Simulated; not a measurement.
## LaW3F: computed properties

These are results of DFT PBE, scalar-relativistic, plane waves, PAW, not measurements.

Settings: cutoff 420 eV, Γ-centred mesh 8×8×8 on the computed 5-atom cell, Gaussian smearing of 0.10 eV; no spin polarisation.

The structure is relaxed at this level of theory with its symmetry kept, and needn't be the ground state of this composition.

```
CELL_PARAMETERS angstrom
4.85564 0.00000 0.00000
0.00000 4.85564 0.00000
0.00000 0.00000 4.85564
ATOMIC_POSITIONS crystal
La 0.00000 0.00000 0.00000
W 0.50000 0.00000 0.00000
W 0.00000 0.50000 0.00000
W 0.00000 0.00000 0.50000
F 0.50000 0.50000 0.50000
```

| Item | Value |
| --- | --- |
| Space group | Pm-3m (No. 221) |
| Volume per atom | 22.90 Å³ |
| Formation energy from the elements' standard states (uncorrected) | +3.119 eV/atom |
| Kohn–Sham band gap | none (metal) |
| Density of states at the Fermi level | 10.9 states/eV per cell |
| Orbital (Löwdin) character within 0.5 eV of the Fermi level | W 5d 67 %, F 2p 9 %, La 5d 7 % |
| Bader charge by site (e) | La (1 in the cell) -0.62, W (3 in the cell) 0.45, F (1 in the cell) -0.72 |

Spin-orbit coupling is left out, which matters for the bands of heavy elements. Spin polarisation was left out, and a magnetic state may lie lower.

Another cell of LaW3F relaxed alike, in Pm-3m, lies 1.98 eV/atom lower, so this cell isn't the stable form at this level.

The cell was found from a structure generator's guess, not taken from experiment. Löwdin shares on free-atom orbitals overweight diffuse shells.

Wall time of the runs with 5 atoms in the input, where recorded: PBE cell relaxation (2 runs), 26 to 33 s each; PBE single point, 1.8 min. They ran on one thread of Arm Neoverse V2. Launch command: `dft run input.yaml --threads 1 --pin off --max-ram 2048MiB --backend cpu --events-out ev --progress --plain --runs-dir out`. The times give a sense of scale, and aren't a controlled comparison. The hosts were shared, and the program was a development build.
